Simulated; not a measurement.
This guess for TaGe4 is about to be relaxed.

```
Ta Ge
1.0
    -1.90080    2.97803    3.44360
     1.90080   -2.97803    3.44360
     1.90080    2.97803   -3.44360
Ta Ge
1 4
Direct
  0.00000 0.00000 0.00000
  0.54375 0.34055 0.20320
  0.13735 0.34055 0.79680
  0.45625 0.65945 0.79680
  0.86265 0.65945 0.20320
```

These are results of an electronic-structure code, DFT PBE, scalar-relativistic, plane waves, PAW, not measurements. Cutoff 420 eV, Gaussian smearing, Γ-centred meshes. Cell and atoms relax first on a coarse mesh and then on a finer one. In between, the cell is made exact in the group found at 0.06 Å. In metals the finer mesh still leaves noise of several meV/atom or more. The steps can't lower the symmetry of their start. No spin polarisation.

A guess keeps its type if space group and coordination stay and the shape of the cell changes little (axis ratios within about 15 %, angles within 6°); the volume may change.

Problem. Will the relaxed cell still be of the starting type?

Solution. It doesn't keep its type. The symmetry stays Immm (No. 71). The volume per atom grows by 21.8 %, from 15.6 to 19.0 Å³. The shortest distance goes from 2.20 Å (Ge–Ge) to 2.47 Å (Ge–Ge). Counting neighbours within 15 % of an atom's shortest distance, the start has Ge 4, Ta 12 and the end Ge 6, Ta 8. In detail, at the end Ta has 8 Ge at 2.80 Å, 4 Ge at 3.45 Å and 2 Ta at 3.54 Å; Ge has 4 Ge at 2.47–2.71 Å, 2 Ta at 2.80 Å, 1 Ge at 3.39 Å, 1 Ta at 3.45 Å and 2 Ge at 3.54 Å.

```
CELL_PARAMETERS angstrom
-1.77027 2.93043 4.57847
1.77027 -2.93043 4.57847
1.77027 2.93043 -4.57847
ATOMIC_POSITIONS crystal
Ta 0.00000 0.00000 0.00000
Ge 0.56293 0.35189 0.21104
Ge 0.14086 0.35189 0.78896
Ge 0.43707 0.64811 0.78896
Ge 0.85914 0.64811 0.21104
```

The last run used a 12×12×12 mesh for its 5-atom cell and Gaussian smearing of 0.10 eV. Spin–orbit coupling, which can matter for Ta, is left out. Symmetry constrained the relaxation, so the result can be a saddle point.

Wall time of the runs with 5 atoms in the input, where recorded: PBE single point, 8.9 s; PBE cell relaxation (2 runs), 3.5 to 4.5 min each. They ran on one thread of Arm Neoverse V2. Launch command: `dft run input.yaml --threads 1 --pin off --max-ram 2560MiB --backend cpu --events-out ev --progress --plain --runs-dir out`. Each time covers all that its run computed. The hosts were shared with other jobs. The program was a development build.
